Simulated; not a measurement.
Level of theory: DFT PBE, scalar-relativistic, plane waves, PAW. All cells share a 420 eV cutoff and Γ-centred k meshes spaced about 0.3 Å⁻¹ or finer (0.25 for metals, 2π included). Collinear spin in cells that started with moments and kept them past the coarse steps, no spin elsewhere.

These are static total energies at zero pressure. All come from trial cells, and lower structures may exist.

Question: These unrelaxed guesses for Sr3RuO are each relaxed within their symmetry. Order them by the energy at which they end, lowest first.
A.

```
Sr Ru O
1.0
     3.65000    0.00000    0.00000
     0.00000    3.65000    0.00000
     0.00000    0.00000   16.20000
Sr Ru O
6 2 2
Direct
  0.00000 0.50000 0.77500
  0.50000 0.00000 0.92000
  0.50000 0.00000 0.22500
  0.00000 0.50000 0.08000
  0.50000 0.00000 0.43500
  0.00000 0.50000 0.56500
  0.00000 0.50000 0.33000
  0.50000 0.00000 0.67000
  0.00000 0.50000 0.92000
  0.50000 0.00000 0.08000
```

B.

```
Sr Ru O
1.0
     6.63000    0.00000    0.00000
    -3.31500    5.74175    0.00000
     0.00000    0.00000    5.67000
Sr Ru O
6 2 2
Direct
  0.32000 0.16000 0.75000
  0.16000 0.32000 0.25000
  0.84000 0.16000 0.75000
  0.84000 0.68000 0.75000
  0.16000 0.84000 0.25000
  0.68000 0.84000 0.25000
  0.33333 0.66667 0.75000
  0.66667 0.33333 0.25000
  0.00000 0.00000 0.50000
  0.00000 0.00000 0.00000
```

C.

```
Sr Ru O
1.0
     0.00000    5.05916    5.05916
     5.05916    0.00000    5.05916
     5.05916    5.05916    0.00000
Sr Ru O
6 2 2
Direct
  0.76539 0.23461 0.23461
  0.23461 0.23461 0.76539
  0.23461 0.76539 0.76539
  0.23461 0.76539 0.23461
  0.76539 0.23461 0.76539
  0.76539 0.76539 0.23461
  0.75000 0.75000 0.75000
  0.25000 0.25000 0.25000
  0.50000 0.50000 0.50000
  0.00000 0.00000 0.00000
```

D.

```
Sr Ru O
1.0
    -3.36500    3.36500    4.77000
     3.36500   -3.36500    4.77000
     3.36500    3.36500   -4.77000
Sr Ru O
6 2 2
Direct
  0.75000 0.75000 0.00000
  0.25000 0.25000 0.00000
  0.72000 0.22000 0.94000
  0.28000 0.78000 0.06000
  0.22000 0.28000 0.50000
  0.78000 0.72000 0.50000
  0.25000 0.75000 0.50000
  0.75000 0.25000 0.50000
  0.00000 0.00000 0.00000
  0.50000 0.50000 0.00000
```

Answer: A (ends in P4/nmm, 0 meV/atom), D (ends in I4/mcm, 41 meV/atom), C (ends in Pm-3m, antiperovskite type, 78 meV/atom), B (ends in P6_3/mmc, 136 meV/atom).

Another magnetic order may lie lower. With atoms moved at random, P4/nmm came back. Without a clear test, and held by symmetry: I4/mcm, Pm-3m and P6_3/mmc. Some candidate types were left out of the draw beforehand, so a known form may be missing.

Timing: 8 of the runs behind this (PBE cell relaxation; inputs of 5 to 10 atoms) took 49 s to 5.9 min of wall time each (median 3.7 min), on one thread of AMD EPYC 7R43 (Zen 3). Launch command: `dft run input.yaml --threads 1 --pin off --max-ram 2560MiB --backend cpu --events-out ev --progress --plain --runs-dir out`. The hosts were shared, and the program was a development build.
